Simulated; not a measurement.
# ZrAs (WC type): other levels of theory at one geometry

An exercise on one series of results from a longer session: the logs are not shown, and one member is left open.

Program: an electronic-structure code. Level of theory: DFT at several levels, plane waves, PAW. These are calculated values, not measurements.

2 further runs of the same task are left out: 2 set aside as unsound or not needed. Runs told in other sessions of the task aren't counted.

### The structure to begin with

The structure is hexagonal, space group P-6m2 (No. 187). Conventional cell: a = 3.685 Å, b = 3.685 Å, c = 3.536 Å, α = 90.00°, β = 90.00°, γ = 120.00°. Zr (site symmetry -6m2) is surrounded by 6 As at 2.77 Å. Around As (site symmetry -6m2) lie 6 Zr at 2.77 Å.

Coordinates:

```
Zr As
1.0
     3.68483    0.00000    0.00000
    -1.84242    3.19116    0.00000
     0.00000    0.00000    3.53572
Zr As
1 1
Cartesian
  0.0000 0.0000 0.0000
  1.8424 1.0637 1.7679
```

An earlier run at PBE left this cell at 20.788 Å³/atom and 0.01 GPa (10×10×10 mesh), no gap.

Levels to run: PBE+SOC; r²SCAN; PBEsol; LDA. Hardware: 2 threads of Arm Neoverse V2, shared host.

Set-up of the first run:

input.yaml reads:

```yaml
crystal:
  lattice:
    - [3.6848312681, 0.0, 0.0]
    - [-1.842415634, 3.1911574869, 0.0]
    - [0.0, 0.0, 3.5357155332]
  atoms:
    - { symbol: Zr, position: [0.0, 0.0, 0.0] }
    - { symbol: As, position: [0.6666666667, 0.3333333333, 0.5] }
basis:
  ecutwfc: 420
  ecutrho_ratio: 4
kpoints:
  mp_grid: { grid: [10, 10, 10] }
hamiltonian:
  xc: pbe
scf:
  occupations: { method: gaussian, width: 0.05 }
output:
  forces: true
  stress: true
  eigenvalues: true
  populations: true
  dos: { projected: true, de: 0.02 }
  write_density: true
  write_potential: true
  elf: true
  volumetric_format: npy
magnetization:
  noncollinear: true
  spin_orbit: true
```

Command:

```console
$ dft run input.yaml --threads 2 --pin off --max-ram 2662MiB --backend cpu --events-out ev --progress --plain --runs-dir out
```

Among the steps run: PBE+SOC; r²SCAN; PBEsol; LDA.

One of the session's tables, all rows but one given; the rest of the session is left out.

| level | pressure (GPa) |
| --- | --- |
| PBE | 0.0 |
| LDA | ? |
| PBEsol | -4.1 |
| PBE+SOC | 0.0 |
| r²SCAN | -0.5 |

Estimate the missing values for LDA.

As computed: pressure (GPa): -6.7. In the column «pressure (GPa)» it is the lowest.

The pressure runs from -6.7 GPa (LDA) to 0.0 GPa (PBE); a negative pressure means that level wants a smaller cell, a positive one a larger cell. Total energies of different levels have different zeros and can't be compared.

Wall times with 2 atoms in the input: LDA single point, 3 s; PBEsol single point, 3.1 s; r2SCAN single point, 8.1 s; PBE single point, 18 s; PBE single point with spin-orbit coupling, 18 s. They ran on 2 threads of Arm Neoverse V2. Each time covers all that its run computed. The machines were shared with other jobs. The program was a development build.
